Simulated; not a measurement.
# KI at fixed geometry

One self-consistent run on KI (a crystal from a database, its volume scaled a little), nothing relaxed, to see whether it is a metal or has a gap, how the charge is shared and how far the cell is from equilibrium.

Method: DFT, PBE, no spin polarisation, plane waves, PAW.

**What was measured.**

From a printed reference work, monograph, for a bulk crystal of KI: band gap 6.32 eV.

How close the calculation comes is told below.

## (1) The cell

The structure is cubic, space group Fm-3m (No. 225). Conventional cell: a = 7.016 Å, b = 7.016 Å, c = 7.016 Å, α = 90.00°, β = 90.00°, γ = 90.00°. K (site symmetry m-3m) is surrounded by 6 I at 3.51 Å. I (site symmetry m-3m) has 6 K at 3.51 Å as nearest neighbours.

The coordinates stand in the input below.

The run starts from a saved solution of this cell (checkpoint.read), perhaps found on another mesh.

## (2) The run

Input file input.yaml:

```yaml
crystal:
  lattice:
    - [0.0, 3.507905, 3.507905]
    - [3.507905, 0.0, 3.507905]
    - [3.507905, 3.507905, 0.0]
  atoms:
    - { symbol: K, position: [0.0, 0.0, 0.0] }
    - { symbol: I, position: [0.5, 0.5, 0.5] }
  symmetry: { tolerance: 0.0003 }
kpoints:
  mp_grid: { grid: [6, 6, 6], shift: [0, 0, 0] }
  band_path:
    path:
      - [0.0, 0.0, 0.0]
      - [0.5, 0.0, 0.5]
      - [0.625, 0.25, 0.625]
      - [0.375, 0.375, 0.75]
      - [0.0, 0.0, 0.0]
      - [0.5, 0.5, 0.5]
      - [0.5, 0.25, 0.75]
      - [0.5, 0.0, 0.5]
    npoints: 8
magnetization:
  spin_polarized: false
scf:
  occupations: { method: fermi_dirac }
  lower_state_search: "off"
  max_iter: 200
hamiltonian:
  pseudopotentials: { kind: paw }
  xc: pbe
basis:
  ecutwfc: 420
  fft_grid_basis: typed
output:
  forces: true
  stress: true
  eigenvalues: true
  bader: true
  populations: true
  elf: true
  write_potential: true
  volumetric_format: npy
  dos:
    e_range: [-12, 8]
    de: 0.05
    projected: { site_lists: { I: [I], K: [K] } }
checkpoint:
  read: saved_state
```

The program printed (excerpt; [...] marks lines left out):

```text
Warning: checkpoint.read: basis.xc_grid differs: saved 1, current 2 (points along each axis for each point of the dense box; where the key is left out runs that use forces, runs that use the stress, dielectric runs by a finite field, finite-displacement phonons, runs of [...]
Warning: RAYON_NUM_THREADS=1 ignored (pool sized by the plan → 1); use --threads N
[...]
Pseudopotentials: kind: paw
Pseudopotential: K, paw, valence charge 9, recommended cutoff 420 eV (normal), K.paw
Pseudopotential: I, paw, valence charge 17, recommended cutoff 420 eV (normal), I.paw
Functional definition: PBE
[...]
Crystal: 2 atoms, lattice volume = 86.332 Å³
Basis set: ecut = 420 eV, 1687 PW (Γ), exchange–correlation on 72×72×72 points (8 copies of the dense FFT grid, shifted against one another)
Bands: 17, of which v1, the nominal top of the filled ones, is band 13 counted from 1 (12 counted from 0)
Symmetry: 48 space group operations
Space group: Fm-3m (ITA 225), of the structure as read, at distance tolerance 1.3e-3 Å
k-points: 16 of 216
[...]
SCF iter   1: F=—  HF=-9053.681420 eV  |F-HF|=—  |Δ(HF+E_count)|=         —  Δρ=2.31e-4  dr2=3.20e-5  ethr=6.32e-7  ⟨swp⟩=3.0  Hψ=2264  notcnv=0
[...]
SCF iter   4: F=-9053.681502 eV  HF=-9053.681502 eV  |F-HF|=1.90e-7  |Δ(HF+E_count)|=   4.14e-6  Δρ=5.42e-6  dr2=1.34e-8  ethr=3.85e-10  ⟨swp⟩=11.4  Hψ=2111  notcnv=0
[...]
NSCF: frozen V_eff on 57 k-points
SCF converged after 4 iterations
Free energy (F): -9053.681502 eV
[...]
E sigma→0 (E₀):  -9053.681502 eV
Fermi energy:    4.603226 eV
[...]
--- Forces (eV/Å), atoms counted from 1 ---
  atom   1  K     -0.00000000    -0.00000000    -0.00000000
  atom   2  I      0.00000000     0.00000000     0.00000000
[...]
--- Stress (GPa, compression-positive) ---
        0.882194       0.000000       0.000000
       -0.000000       0.882194      -0.000000
        0.000000       0.000000       0.882194
  P = ⅓ Tr σ = 0.8822 GPa (8.822 kbar)
--- Band table (eV; the first three rows and the last of 16) ---
  k-point 0: bands = ["-40.3150", "-40.3150", "-40.3120", "-40.3120", "-40.3120", "-26.0224", "-9.5133", "-9.5133", "-9.5133", "-8.0988", "2.4356", "2.4356", "2.4356", "6.4529", "8.9337", "8.9337", "8.9337"]
[...]
--- Löwdin populations: 2 sites ---
  site symbol       q [e]
     0      K      8.3043
     1      I     17.6451
  spilling = 0.001948 (of n_electrons = 26.000000)
--- Bader charges: 2 sites ---
  site symbol  charge [e]  shift [e]
     0      K      0.8103     0.0000
     1      I     -0.8103     0.0000
  estimated error of the sums over rays = 7.8e-5 e
```

It took 8.8 s on 1 thread of an Arm CPU, shared host; peak memory 0.33 GiB.

## (3) Forces and stress

All forces vanish by the symmetry of the sites.

Principal stresses (compression positive): 0.88, 0.88, 0.88 GPa; their mean, the pressure, is 0.88 GPa.

## (4) The band path (bands.tsv)

bands.tsv at the labelled points (eV, zero at the valence-band top on the mesh):

```
point  band 11  band 12  band 13  band 14  band 15  band 16
    Γ     0.00     0.00     0.00     4.02     6.50     6.50
    X    -1.03    -0.38    -0.38     4.91     5.82     8.13
    U    -0.88    -0.78    -0.40     5.61     6.71     7.67
    K    -0.88    -0.78    -0.40     5.61     6.71     7.67
    Γ     0.00     0.00     0.00     4.02     6.50     6.50
    L    -1.37    -0.35    -0.35     5.55     7.77     8.21
    W    -0.75    -0.75    -0.62     6.48     6.48     6.70
    X    -1.03    -0.38    -0.38     4.91     5.82     8.13
```

The same bands between the corners:

```
distance (1/Å)  band 13  band 14
          0.00     0.00     4.02
          0.22    -0.07     4.51
          0.45    -0.21     5.36
          0.67    -0.33     5.06
          0.90    -0.38     4.91
          0.97    -0.38     4.96
          1.05    -0.38     5.12
          1.13    -0.39     5.34
          1.21    -0.40     5.61
          1.35    -0.44     5.90
          1.49    -0.50     6.37
          1.62    -0.44     5.90
          1.76    -0.40     5.61
          2.00    -0.37     6.33
          2.24    -0.25     5.62
          2.47    -0.08     4.57
          2.71     0.00     4.02
          2.90    -0.06     4.41
          3.10    -0.19     5.12
          3.29    -0.31     5.46
          3.49    -0.35     5.55
          3.64    -0.36     5.71
          3.80    -0.41     6.07
          3.96    -0.50     6.37
          4.12    -0.62     6.48
          4.23    -0.59     5.84
          4.34    -0.50     5.34
          4.46    -0.41     5.02
          4.57    -0.38     4.91
```

## (5) States by energy

States per cell by energy window, from dos.tsv and pdos.tsv (tetrahedra; eV from the Fermi level):

```
from    to  total   I p   K s
-4.0  -3.0   1.75  1.55  0.18
-3.0  -2.0   4.24  4.15  0.03
-2.0  -1.0   0.00  0.00  0.00
-1.0   0.0   0.00  0.00  0.00
 0.0   1.0   0.00  0.00  0.00
 1.0   2.0   0.00  0.00  0.00
 2.0   3.0   0.17  0.01  0.11
 3.0   4.0   2.05  0.05  0.41
```

On the mesh the valence top lies at -2.17 eV and the conduction bottom at 1.85 eV on this scale.

## (6) Charges

By element, from the tables in the log (a charge is positive for electrons lost): Löwdin charges also hold the electrons that the projection spills.

```
element  atoms  Bader charge (e)  Bader volume (Å³)  Löwdin charge (e)
      K      1             +0.81               23.2              +0.70
      I      1             -0.81               62.9              -0.64
```

## (7) Fields in real space

Maps in the plane spanned by b and c at height 0.500 along a (axes of the input's cell), one cell: b runs left to right (15 points from zero), c bottom to top (15 points), 60° apart. Near the nuclei they are pseudo-fields.

Valence density. Values in e/Å³, 15 rows by 15 columns:
```
 0.02  0.03  0.04  0.05  0.06  0.05  0.04  0.03  0.02  0.02  0.01  0.01  0.01  0.01  0.01
 0.02  0.04  0.06  0.09  0.12  0.13  0.11  0.08  0.05  0.03  0.02  0.01  0.01  0.01  0.01
 0.02  0.05  0.09  0.17  0.25  0.30  0.28  0.21  0.13  0.07  0.03  0.02  0.01  0.01  0.01
 0.03  0.06  0.12  0.25  0.45  0.64  0.69  0.55  0.34  0.18  0.08  0.04  0.02  0.01  0.01
 0.02  0.05  0.13  0.30  0.64  1.06  1.70  1.39  0.84  0.45  0.20  0.08  0.03  0.02  0.01
 0.02  0.04  0.11  0.28  0.69  1.70  7.14  9.30  3.97  0.96  0.45  0.18  0.07  0.03  0.02
 0.02  0.03  0.08  0.21  0.55  1.39  9.30 17.60 14.60  3.97  0.84  0.34  0.13  0.05  0.02
 0.02  0.02  0.05  0.13  0.34  0.84  3.97 14.60 17.60  9.30  1.39  0.55  0.21  0.08  0.03
 0.02  0.02  0.03  0.07  0.18  0.45  0.96  3.97  9.30  7.14  1.70  0.69  0.28  0.11  0.04
 0.02  0.01  0.02  0.03  0.08  0.20  0.45  0.84  1.39  1.70  1.06  0.64  0.30  0.13  0.05
 0.03  0.01  0.01  0.02  0.04  0.08  0.18  0.34  0.55  0.69  0.64  0.45  0.25  0.12  0.06
 0.02  0.01  0.01  0.01  0.02  0.03  0.07  0.13  0.21  0.28  0.30  0.25  0.17  0.09  0.05
 0.02  0.01  0.01  0.01  0.01  0.02  0.03  0.05  0.08  0.11  0.13  0.12  0.09  0.06  0.04
 0.02  0.01  0.01  0.01  0.01  0.01  0.02  0.02  0.03  0.04  0.05  0.06  0.05  0.04  0.03
 0.02  0.02  0.02  0.02  0.03  0.02  0.02  0.02  0.02  0.02  0.02  0.03  0.02  0.02  0.02
```

ELF. Values, 15 rows by 15 columns:
```
0.03 0.10 0.27 0.43 0.49 0.47 0.36 0.18 0.05 0.02 0.02 0.02 0.02 0.02 0.02
0.07 0.27 0.54 0.67 0.73 0.74 0.71 0.62 0.42 0.14 0.03 0.01 0.01 0.01 0.02
0.11 0.43 0.67 0.77 0.79 0.78 0.79 0.79 0.73 0.58 0.25 0.04 0.01 0.01 0.02
0.13 0.49 0.73 0.79 0.74 0.68 0.67 0.70 0.77 0.78 0.64 0.30 0.04 0.01 0.02
0.09 0.47 0.74 0.78 0.68 0.61 0.56 0.58 0.65 0.74 0.78 0.64 0.25 0.03 0.02
0.05 0.36 0.71 0.79 0.67 0.56 0.32 0.25 0.44 0.63 0.74 0.78 0.58 0.14 0.02
0.02 0.18 0.62 0.79 0.70 0.58 0.25 0.36 0.15 0.44 0.65 0.77 0.73 0.42 0.05
0.02 0.05 0.42 0.73 0.77 0.65 0.44 0.15 0.36 0.25 0.58 0.70 0.79 0.62 0.18
0.05 0.02 0.14 0.58 0.78 0.74 0.63 0.44 0.25 0.32 0.56 0.67 0.79 0.71 0.36
0.09 0.02 0.03 0.25 0.64 0.78 0.74 0.65 0.58 0.56 0.61 0.68 0.78 0.74 0.47
0.13 0.02 0.01 0.04 0.30 0.64 0.78 0.77 0.70 0.67 0.68 0.74 0.79 0.73 0.49
0.11 0.02 0.01 0.01 0.04 0.25 0.58 0.73 0.79 0.79 0.78 0.79 0.77 0.67 0.43
0.07 0.02 0.01 0.01 0.01 0.03 0.14 0.42 0.62 0.71 0.74 0.73 0.67 0.54 0.27
0.03 0.02 0.02 0.02 0.02 0.02 0.02 0.05 0.18 0.36 0.47 0.49 0.43 0.27 0.10
0.02 0.03 0.07 0.11 0.13 0.09 0.05 0.02 0.02 0.05 0.09 0.13 0.11 0.07 0.03
```

Atoms within 0.2 Å of the plane, in fractions of b and c: I at (0.50, 0.50).

Along short contacts, where the density is least:

```
contact  length (Å)  minimum at (fraction)  density (e/Å³)   ELF
  K1–I2       3.508                   0.42           0.067  0.04
```

```
fraction   K1–I2
     0.2    1.75
     0.3   0.328
     0.4  0.0765
     0.5  0.0879
     0.6   0.225
     0.7   0.608
     0.8    1.94
```

(Smooth valence density in e/Å³ at fractions of each contact.)

## (8) Summary of results

```
                                      quantity               value
                                 largest force          0.000 eV/Å
                                      pressure             0.9 GPa
formation energy (elements from separate runs)       -1.50 eV/atom
                           gap (mesh and path)     4.02 eV, direct
                                 Bader charges  K +0.81, I -0.81 e
```

What this shows: It is gapped: 4.02 eV, direct at the points sampled; within 0.7 eV of the edges the states project mainly on I p (98 %) below and K s (77 %) and I s (16 %) above. The run has no spin-orbit coupling, which matters for the gap with elements this heavy. At the density minimum between K and I (3.51 Å) the ELF is 0.04 and the density 0.07 e/Å³, a closed-shell (ionic or weak) contact. The pressure of 0.9 GPa says the cell is too small. K loses most charge (+0.81 e on average) and I gains most (-0.81 e).

A measured gap of KI is 6.32 eV (a printed reference work, monograph); the calculated 4.02 eV misses it by -36.4 %. The calculation is for zero temperature, without spin-orbit coupling, at a pressure of 0.9 GPa, and reads a Kohn-Sham gap on the points sampled.
